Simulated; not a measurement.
# Pd, diamond: geometry optimisation

Theory: DFT, PBEsol, plane waves (420 eV) with PAW, scalar-relativistic. The PAW files were generated under PBE, with cores re-solved for the functional.

k-point mesh 10×10×10, Fermi-Dirac smearing 0.1 eV, no spin polarisation. Cell and atoms relax.

Starting structure:

```
Pd
1.0
     0.00000    2.70823    2.70823
     2.70823    0.00000    2.70823
     2.70823    2.70823    0.00000
Pd
2
Direct
  0.12500 0.12500 0.12500
  0.87500 0.87500 0.87500
```

Problem. The pressure at the start is 18.3 GPa. By how much does the volume change?

Solution. From 19.86 to 23.01 Å³ per atom, 15.8 %. The final cell has a = 5.689 Å.

Problem. How much energy does the relaxation gain?

Solution. 154.1 meV per atom.

Time and hardware: the PBEsol relaxation behind this (2 atoms in its input) took 7.1 s of wall time on 2 threads of Arm Neoverse V1. The host was shared, and the program was a development build.
